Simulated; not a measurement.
# Te on Sc(0001): change of the work function, part 4 of 6

How does Te on the hcp site change the work function of Sc(0001) as the layer fills?

Plane-wave DFT, PBE, built-in PAW (the session's first sound run).

So far, work function, upper face (eV): step 2 (the clean slab) 3.59; step 3 (37 atoms, coverage 0.111 ML, cell 3x3) 3.91; step 4 (17 atoms, coverage 0.25 ML, cell 2x2) 4.25.

### 5. Adsorbate added, k-mesh 5×5×1, coverage 0.5 ML

System of this step: Te/Sc(0001). The cell holds 18 atoms: 16 Sc and 2 Te. Cell: a = 6.620 Å, b = 6.620 Å, c = 28.375 Å, α = 90.0°, β = 90.0°, γ = 60.0°. Vacuum lies along c.

Another coverage, to see how the dipoles act on each other as their distance changes.

Input file input.yaml:

```yaml
crystal:
  lattice:
    - [6.62, 0.0, 0.0]
    - [3.31, 5.733088173, 0.0]
    - [0.0, 0.0, 28.374583645]
  atoms:
    - { symbol: Sc, position: [0.3333333333, 0.3333333333, 0.3171852709] }
    - { symbol: Sc, position: [0.0, 0.0, 0.4101582651] }
    - { symbol: Sc, position: [0.3333333333, 0.3333333333, 0.5024622223] }
    - { symbol: Sc, position: [0.0, 0.0, 0.5908673128] }
    - { symbol: Sc, position: [0.3333333333, 0.8333333333, 0.3171852709] }
    - { symbol: Sc, position: [0.0, 0.5, 0.4101582651] }
    - { symbol: Sc, position: [0.3333333333, 0.8333333333, 0.5024622223] }
    - { symbol: Sc, position: [0.0, 0.5, 0.5908673128] }
    - { symbol: Sc, position: [0.8333333333, 0.3333333333, 0.3171852709] }
    - { symbol: Sc, position: [0.5, 0.0, 0.4101582651] }
    - { symbol: Sc, position: [0.8333333333, 0.3333333333, 0.5024622223] }
    - { symbol: Sc, position: [0.5, 0.0, 0.5908673128] }
    - { symbol: Sc, position: [0.8333333333, 0.8333333333, 0.3171852709] }
    - { symbol: Sc, position: [0.5, 0.5, 0.4101582651] }
    - { symbol: Sc, position: [0.8333333333, 0.8333333333, 0.5024622223] }
    - { symbol: Sc, position: [0.5, 0.5, 0.5908673128] }
    - { symbol: Te, position: [0.3333333333, 0.3333333333, 0.6828147291] }
    - { symbol: Te, position: [0.8333333333, 0.3333333333, 0.6828147291] }
kpoints:
  mp_grid: { grid: [5, 5, 1] }
hamiltonian:
  xc: pbe
scf:
  occupations: { method: fermi_dirac, width: 0.1 }
  convergence: { dr2_threshold: 1.0e-08 }
efield:
  axis: 3
  dipole_correction: true
  ramp_position: 0.97
  ramp_width: 0.06
relax:
  f_tol: 0.02
  max_steps: 60
  constraints: [{ sites: [0, 1, 4, 5, 8, 9, 12, 13] }]
output:
  bader: true
  dos: { projected: true, e_range: [-8, 4] }
  write_potential: true
  write_density: true
  volumetric_format: npy
```

Launch:

```console
> dft run input.yaml --threads 4 --pin off --max-ram 12288MiB --backend cpu --events-out ev --progress --plain --runs-dir out
```

Numbers of over 12 decimals in the logs are rounded to 6 here.

The log of the run:

```text
[...]
Crystal: 18 atoms, lattice volume = 1076.902 Å³
Basis set: ecut = 420 eV, 20975 PW (Γ), exchange–correlation on 90×90×384 points (8 copies of the dense FFT grid, shifted against one another)
Bands: 125, of which v1, the nominal top of the filled ones, is band 104 counted from 1 (103 counted from 0)
Symmetry: 4 space group operations
[...]
7     Sc      0.5688     0.0001     0.4977
[...]
14     Sc      0.4044     0.0000     0.1150
    15     Sc      0.5688     0.0001     0.4977
    16     Te     -0.8795     0.0002    -0.8796
    17     Te     -0.8795     0.0002    -0.8796
  maxima off the nuclei: 10, with 2.1581 electrons
[...]
charge, to which what the maxima have on the atom's side is counted
  estimated error of the sums over rays = 8.9e-4 e
[key lines of the parts left out:]
SCF converged after 9 iterations
Free energy (F): -48132.013513 eV
Fermi energy:    1.709972 eV
Dipole field:    D = -0.030400 V/Å  (p = -0.180923 e·Å, saw-weighted, corrected)
Work function:   Φ+ = 4.5130 eV   Φ− = 3.6504 eV
```

Wall time 3.9 min (4 threads of Arm Neoverse V1, shared host); peak memory 3.4 GiB.

The steps of the relaxation:

| step | energy less that of the first step (eV) | largest force component (eV/Å) |
| --- | --- | --- |
| 1 | 0.0000 | 1.4254 |
| 2 | -0.5398 | 0.3651 |
| 3 | -0.5712 | 0.1340 |
| 4 | -0.5775 | 0.0066 |

Forces are held to the 4 operations that the run works with; a distortion that breaks them can't arise in this run.

The atoms that moved most (Å):

| atom | dx | dy | dz | length |
| --- | --- | --- | --- | --- |
| Te18 | 0.000 | 0.033 | -0.311 | 0.313 |
| Te17 | 0.000 | 0.033 | -0.311 | 0.313 |
| Sc4 | 0.000 | 0.062 | 0.041 | 0.075 |
| Sc12 | 0.000 | 0.062 | 0.041 | 0.075 |
| Sc11 | 0.000 | -0.006 | -0.050 | 0.050 |
| Sc3 | 0.000 | -0.006 | -0.050 | 0.050 |
| Sc7 | 0.000 | 0.007 | 0.033 | 0.034 |
| Sc15 | 0.000 | 0.007 | 0.033 | 0.034 |

The relaxed structure:

```
Sc Te
1.0
     6.62000    0.00000    0.00000
     3.31000    5.73309    0.00000
     0.00000    0.00000   28.37458
Sc Te
16 2
Direct
  0.33333 0.33333 0.31719
  0.00000 0.00000 0.41016
  0.33388 0.33225 0.50070
  0.99456 0.01089 0.59230
  0.33333 0.83333 0.31719
  0.00000 0.50000 0.41016
  0.33274 0.83453 0.50363
  0.00187 0.49626 0.59141
  0.83333 0.33333 0.31719
  0.50000 0.00000 0.41016
  0.83388 0.33225 0.50070
  0.49456 0.01089 0.59230
  0.83333 0.83333 0.31719
  0.50000 0.50000 0.41016
  0.83274 0.83453 0.50363
  0.50187 0.49626 0.59141
  0.33046 0.33909 0.67185
  0.83046 0.33909 0.67185
```

The density of states has structure finer than the step of the table below, so its rows give means over 0.25 eV, whole bins alone (the curve runs from -8 to 0.84 eV). Peaks (eV: height): -0.360: 39.8, -0.210: 38.9, -0.090: 67.6, 0.000: 51.8, 0.300: 36.8, 0.390: 46.6, 0.660: 34.4.

The density of states by energy, zero at the Fermi level; means over each step:

| energy (eV) | density of states (states/eV a cell) |
| --- | --- |
| -5.00 | 0 |
| -4.75 | 1.19 |
| -4.50 | 3.03 |
| -4.25 | 3.80 |
| -4.00 | 5.05 |
| -3.75 | 4.71 |
| -3.50 | 4.15 |
| -3.25 | 6.89 |
| -3.00 | 10.9 |
| -2.75 | 5.88 |
| -2.50 | 11.8 |
| -2.25 | 10.6 |
| -2.00 | 8.05 |
| -1.75 | 13.9 |
| -1.50 | 12.1 |
| -1.25 | 15.5 |
| -1.00 | 17.8 |
| -0.75 | 19.0 |
| -0.50 | 21.8 |
| -0.25 | 27.6 |
| 0.00 | 38.2 |
| 0.25 | 26.9 |
| 0.50 | 28.3 |

The relaxation took 4 steps and lowered the energy by 0.58 eV; the largest force on the free atoms ends at 0.0066 eV/Å.

The covered face has 4.51 eV, +0.92 eV against the clean one; the bare back face has moved by +0.00 eV, a measure of how thin the slab is.

### 6. Adsorbate added, k-mesh 10×10×1, coverage 1 ML

System of this step: Te/Sc(0001). The cell holds 5 atoms: 4 Sc and 1 Te. Its edges and angles: a = 3.310 Å, b = 3.310 Å, c = 28.375 Å, α = 90.0°, β = 90.0°, γ = 60.0°. Vacuum lies along c.

Another coverage, to see how the dipoles act on each other as their distance changes.

input.yaml, the sections that differ from step 5:

```yaml
crystal:
  lattice:
    - [3.31, 0.0, 0.0]
    - [1.655, 2.8665440865, 0.0]
    - [0.0, 0.0, 28.374583645]
  atoms:
    - { symbol: Sc, position: [0.6666666667, 0.6666666667, 0.3171852709] }
    - { symbol: Sc, position: [0.0, 0.0, 0.4101582651] }
    - { symbol: Sc, position: [0.6666666667, 0.6666666667, 0.5024622223] }
    - { symbol: Sc, position: [0.0, 0.0, 0.5908673128] }
    - { symbol: Te, position: [0.6666666667, 0.6666666667, 0.6828147291] }
kpoints:
  mp_grid: { grid: [10, 10, 1] }
relax:
  f_tol: 0.02
  max_steps: 60
  constraints: [{ sites: [0, 1] }]
output:
  bader: true
  write_potential: true
  write_density: true
  volumetric_format: npy
# hamiltonian, scf, efield: as in step 5
```

The log of the run:

```text
[...]
Crystal: 5 atoms, lattice volume = 269.225 Å³
Basis set: ecut = 420 eV, 5351 PW (Γ), exchange–correlation on 48×48×384 points (8 copies of the dense FFT grid, shifted against one another)
Bands: 36, of which v1, the nominal top of the filled ones, is band 30 counted from 1 (29 counted from 0)
Symmetry: 6 space group operations
[...]
0     Sc     -0.0998     0.0000    -0.1453
     1     Sc      0.3473     0.0000     0.1584
     2     Sc      0.2032     0.0000     0.0115
     3     Sc      0.5998     0.0002     0.5636
     4     Te     -0.5883     0.0002    -0.5883
  maxima off the nuclei: 3, with 0.4623 electrons
[...]
charge, to which what the maxima have on the atom's side is counted
  estimated error of the sums over rays = 6.4e-4 e
[key lines of the parts left out:]
SCF converged after 7 iterations
Free energy (F): -15523.323057 eV
Fermi energy:    2.521662 eV
Dipole field:    D = -0.027088 V/Å  (p = -0.040303 e·Å, saw-weighted, corrected)
Work function:   Φ+ = 4.4205 eV   Φ− = 3.6519 eV
```

It took 20 s on 4 threads; peak memory 0.69 GiB.

Step by step:

| step | energy less that of the first step (eV) | largest force component (eV/Å) |
| --- | --- | --- |
| 1 | 0.0000 | 0.9452 |
| 2 | -0.1447 | 0.1597 |
| 3 | -0.1485 | 0.0285 |
| 4 | -0.1486 | 0.0024 |

The run keeps the 6 symmetry operations that it works with, so distortions that break them were not tested.

The atoms that moved most (Å):

| atom | dx | dy | dz | length |
| --- | --- | --- | --- | --- |
| Te5 | 0.000 | 0.000 | -0.236 | 0.236 |
| Sc4 | 0.000 | 0.000 | 0.072 | 0.072 |
| Sc3 | 0.000 | 0.000 | -0.032 | 0.032 |

The relaxed structure:

```xyz
5
Lattice="3.3100 0.0000 0.0000 1.6550 2.8665 0.0000 0.0000 0.0000 28.3746" Properties=species:S:1:pos:R:3
Sc    3.3100    1.9110    9.0000
Sc    0.0000    0.0000   11.6381
Sc    3.3100    1.9110   14.2251
Sc    0.0000    0.0000   16.8372
Te    3.3100    1.9110   19.1386
```

Running mean over 2.638 Å of the planar mean; the ramp of the sawtooth is left out. Electron's electrostatic potential energy less the Fermi level against z:

| z (Å) | electron's electrostatic potential energy less the Fermi level (eV) |
| --- | --- |
| 4 | 3.65 |
| 5 | 3.62 |
| 6 | 3.39 |
| 7 | 1.89 |
| 8 | -3.48 |
| 9 | -5.56 |
| 10 | -5.27 |
| 11 | -5.16 |
| 12 | -5.27 |
| 13 | -5.50 |
| 14 | -5.24 |
| 15 | -5.25 |
| 16 | -5.36 |
| 17 | -5.87 |
| 18 | -5.09 |
| 19 | -2.52 |
| 20 | -0.0515 |
| 21 | 2.51 |
| 22 | 4.29 |
| 23 | 4.41 |
| 24 | 4.42 |
| 25 | 4.42 |

The relaxation took 4 steps and lowered the energy by 0.15 eV; the largest force on the free atoms ends at 0.0024 eV/Å.

The covered face has 4.42 eV, +0.83 eV against the clean one; the bare back face has moved by +0.01 eV, a measure of how thin the slab is.

### 7. Work function against coverage

This step: plane-wave DFT, PBE, built-in PAW; work function against coverage.

The runs are now put side by side.

Numbers from this step:

```
work function of the clean face     : 3.589 eV
largest change of the work function : 0.9240 eV
```

The work function of the covered face by coverage:

| coverage (adsorbates/nm²) | work function of the covered face (eV) |
| --- | --- |
| 0.00 | 3.59 |
| 1.17 | 3.91 |
| 2.63 | 4.25 |
| 5.27 | 4.51 |
| 10.54 | 4.42 |

The dipole per adsorbate comes from the change of the cell's dipole. Coverage, by row:

| coverage (1/nm²) | coverage (ML) | work function (eV) | change (eV) | dipole per adsorbate, positive end outwards (debye) | mean height of the added atoms over the highest substrate atom (Å) |
| --- | --- | --- | --- | --- | --- |
| 1.171 | 0.1111 | 3.909 | 0.3201 | -0.724 | 2.21 |
| 2.635 | 0.25 | 4.252 | 0.663 | -0.665 | 2.164 |
| 5.27 | 0.5 | 4.513 | 0.924 | -0.464 | 2.257 |
| 10.54 | 1 | 4.421 | 0.8315 | -0.208 | 2.301 |

### 8. The slab at 0.25 ML, atoms frozen

This step: plane-wave DFT, PBE, built-in PAW.

System of this step: Te/Sc(0001). The cell holds 17 atoms: 16 Sc and 1 Te. Its edges and angles: a = 6.620 Å, b = 6.620 Å, c = 28.375 Å, α = 90.0°, β = 90.0°, γ = 60.0°. Vacuum lies along c.

To see where the charge goes, the covered slab, the bare substrate and the adsorbate layer are each run at the same frozen positions and on the same grid.

Input file input.yaml:

```yaml
crystal:
  lattice:
    - [6.62, 0.0, 0.0]
    - [3.31, 5.733088173, 0.0]
    - [0.0, 0.0, 28.374583645]
  atoms:
    - { symbol: Sc, position: [0.3333333333, 0.3333333333, 0.3171852709] }
    - { symbol: Sc, position: [0.0, 0.0, 0.4101582651] }
    - { symbol: Sc, position: [0.3333333333, 0.3333333333, 0.5000685601] }
    - { symbol: Sc, position: [0.0, 0.0, 0.5919515443] }
    - { symbol: Sc, position: [0.3333333333, 0.8333333333, 0.3171852709] }
    - { symbol: Sc, position: [0.0, 0.5, 0.4101582651] }
    - { symbol: Sc, position: [0.3308038407, 0.8345980797, 0.5033331982] }
    - { symbol: Sc, position: [0.0060726251, 0.4969636874, 0.590524915] }
    - { symbol: Sc, position: [0.8333333333, 0.3333333333, 0.3171852709] }
    - { symbol: Sc, position: [0.5, 0.0, 0.4101582651] }
    - { symbol: Sc, position: [0.8345980797, 0.3308038407, 0.5033331982] }
    - { symbol: Sc, position: [0.4969636874, 0.0060726251, 0.590524915] }
    - { symbol: Sc, position: [0.8333333333, 0.8333333333, 0.3171852709] }
    - { symbol: Sc, position: [0.5, 0.5, 0.4101582651] }
    - { symbol: Sc, position: [0.8345980797, 0.8345980797, 0.5033331982] }
    - { symbol: Sc, position: [0.4969636874, 0.4969636874, 0.590524915] }
    - { symbol: Te, position: [0.3333333333, 0.3333333333, 0.6682256101] }
kpoints:
  mp_grid: { grid: [5, 5, 1] }
hamiltonian:
  xc: pbe
scf:
  occupations: { method: fermi_dirac, width: 0.1 }
  convergence: { dr2_threshold: 1.0e-08 }
efield:
  axis: 3
  dipole_correction: true
  ramp_position: 0.97
  ramp_width: 0.06
output:
  write_potential: true
  write_density: true
  volumetric_format: npy
```

The log of the run:

```text
[...]
Crystal: 17 atoms, lattice volume = 1076.902 Å³
Basis set: ecut = 420 eV, 20975 PW (Γ)
Bands: 116, of which v1, the nominal top of the filled ones, is band 96 counted from 1 (95 counted from 0)
Symmetry: 6 space group operations
[...]
k-points: 5 of 25 (time reversal used)
[...]
SCF iter   1: F=—  HF=-41150.474644 eV  |F-HF|=—  |Δ(HF+E_count)|=         —  Δρ=3.33e-3  dr2=1.73e0  ethr=1.77e-3  p=-0.119 e·Å  D=-2.00e-2 V/Å  ΔV_dip=0.57 eV  dr2_dipole=3.25e-1  V_vac-E_F(+/−)=4.11/3.54 eV  ⟨swp⟩=10.6  Hψ=2946  notcnv=0
[...]
SCF iter  11: F=-41150.434394 eV  HF=-41150.434394 eV  |F-HF|=1.02e-10  |Δ(HF+E_count)|=   7.97e-8  Δρ=2.02e-7  dr2=1.16e-9  ethr=5.21e-12  p=-0.126 e·Å  D=-2.12e-2 V/Å  ΔV_dip=0.60 eV  dr2_dipole=4.33e-11  V_vac-E_F(+/−)=4.25/3.65 eV  ⟨swp⟩=20.6  Hψ=1563  notcnv=0
SCF 1 converged in 11 iterations: F = -41150.434394 eV  dr2 = 1.16e-9
[...]
SCF converged after 11 iterations
Free energy (F): -41150.434394 eV
[...]
Internal energy: -41149.287840 eV  (E = F + TS)
E sigma→0 (E₀):  -41149.861117 eV
Entropy (-TS):   -1.146554 eV (-67.444 meV/atom)
Fermi energy:    1.413649 eV
Dipole field:    D = -0.021227 V/Å  (p = -0.126327 e·Å, saw-weighted, corrected)
Work function:   Φ+ = 4.2520 eV   Φ− = 3.6497 eV
[...]
--- Band table (eV; the first three rows and the last of 5) ---
  k-point 0: bands = [... 92 lower, 1.1708, 1.1708, 1.1945, 1.2464, 1.2920, 1.2920, 1.5052, 1.8894, ... 16 higher]
  k-point 1: bands = [... 92 lower, 1.2287, 1.2587, 1.2711, 1.3204, 1.3211, 1.3616, 1.5155, 1.8096, ... 16 higher]
  k-point 2: bands = [... 92 lower, 1.2741, 1.2950, 1.3905, 1.4058, 1.4165, 1.4945, 1.5708, 1.6024, ... 16 higher]
  k-point 4: bands = [... 92 lower, 1.2764, 1.2999, 1.3811, 1.4334, 1.4653, 1.5269, 1.5586, 1.5964, ... 16 higher]
```

Wall time 32 s (4 threads); peak memory 2.7 GiB; 2.1 min of CPU time.

This step gave:

```yaml
energy_at_zero_smearing: -41149.8611 eV
work_function_upper_face: 4.252 eV
work_function_lower_face: 3.650 eV
dipole_along_the_normal: -0.1263 e·Å
step_between_the_vacuum_levels: 0.6023 eV
```

The work function of the upper face is 4.25 eV.

### 9. The substrate of the 0.25 ML cell alone

System of this step: Te/Sc(0001), substrate alone, atoms held. The cell holds 16 atoms: 16 Sc. Its edges and angles: a = 6.620 Å, b = 6.620 Å, c = 28.375 Å, α = 90.0°, β = 90.0°, γ = 60.0°. Vacuum lies along c.

The second part, atoms unmoved.

Changes to input.yaml since step 8:

```diff
@@ -22,3 +22,2 @@
     - { symbol: Sc, position: [0.4969636874, 0.4969636874, 0.590524915] }
-    - { symbol: Te, position: [0.3333333333, 0.3333333333, 0.6682256101] }
 kpoints:
```

The log of the run:

```text
[...]
Crystal: 16 atoms, lattice volume = 1076.902 Å³
Basis set: ecut = 420 eV, 20975 PW (Γ)
Bands: 106, of which v1, the nominal top of the filled ones, is band 88 counted from 1 (87 counted from 0)
Symmetry: 6 space group operations
[...]
k-points: 5 of 25 (time reversal used)
[...]
SCF iter   1: F=—  HF=-34167.557006 eV  |F-HF|=—  |Δ(HF+E_count)|=         —  Δρ=2.99e-3  dr2=9.85e-1  ethr=1.77e-3  p=0.007 e·Å  D=1.25e-3 V/Å  ΔV_dip=-0.04 eV  dr2_dipole=4.59e-2  V_vac-E_F(+/−)=3.49/3.53 eV  ⟨swp⟩=13.4  Hψ=3053  notcnv=0
[...]
SCF iter  10: F=-34167.525438 eV  HF=-34167.525438 eV  |F-HF|=2.38e-9  |Δ(HF+E_count)|=   8.18e-8  Δρ=3.33e-7  dr2=4.03e-9  ethr=5.68e-12  p=0.013 e·Å  D=2.24e-3 V/Å  ΔV_dip=-0.06 eV  dr2_dipole=3.52e-10  V_vac-E_F(+/−)=3.58/3.65 eV  ⟨swp⟩=22.0  Hψ=1567  notcnv=0
SCF 1 converged in 10 iterations: F = -34167.525438 eV  dr2 = 4.03e-9
[...]
SCF converged after 10 iterations
Free energy (F): -34167.525438 eV
[...]
Internal energy: -34166.246052 eV  (E = F + TS)
E sigma→0 (E₀):  -34166.885745 eV
Entropy (-TS):   -1.279387 eV (-79.962 meV/atom)
Fermi energy:    1.248786 eV
Dipole field:    D = 0.002247 V/Å  (p = 0.013371 e·Å, saw-weighted, corrected)
Work function:   Φ+ = 3.5834 eV   Φ− = 3.6471 eV
[...]
--- Band table (eV; the first three rows and the last of 5) ---
  k-point 0: bands = [... 84 lower, 1.0151, 1.0317, 1.0833, 1.1039, 1.1039, 1.3199, 1.3598, 1.7204, ... 14 higher]
  k-point 1: bands = [... 84 lower, 1.0746, 1.0774, 1.1232, 1.1268, 1.1767, 1.3354, 1.3876, 1.6205, ... 14 higher]
  k-point 2: bands = [... 84 lower, 1.0908, 1.1645, 1.2323, 1.2333, 1.2428, 1.3193, 1.3956, 1.3969, ... 14 higher]
  k-point 4: bands = [... 84 lower, 1.1096, 1.1210, 1.2102, 1.2458, 1.2616, 1.2766, 1.3898, 1.4012, ... 14 higher]
```

Wall time 27 s (4 threads); peak memory 2.4 GiB; 1.7 min of CPU time.

This step gave:

| Quantity | Value |
| --- | --- |
| energy at zero smearing | -34166.8857 eV |
| work function, upper face | 3.583 eV |
| work function, lower face | 3.647 eV |
| dipole along the normal | 0.01337 e·Å |
| step between the vacuum levels | -0.06373 eV |

The work function of the upper face is 3.58 eV.

[end of part 4 of 6]

[Logs are printed without paths, hosts, clocks, repeated set-up lines and the standing remarks that a program may print on its own settings, such as how far it seeks lower states.]

[Hosts, paths, dates, database ids (printed as entryN), source tags and the programs' standing remarks are cut or masked in the printed files.]

[Maps of the electrostatic potential energy from the program leave out the sawtooth potential of an applied field or a dipole correction, so their vacuum need not be flat; planar profiles and work functions include it.]

[The density of states shown here was stored with 400 of the rows of the run's finer table, so its peaks can read low, often by over a quarter, or be missed, and its means over a window can be off by a tenth or more.]
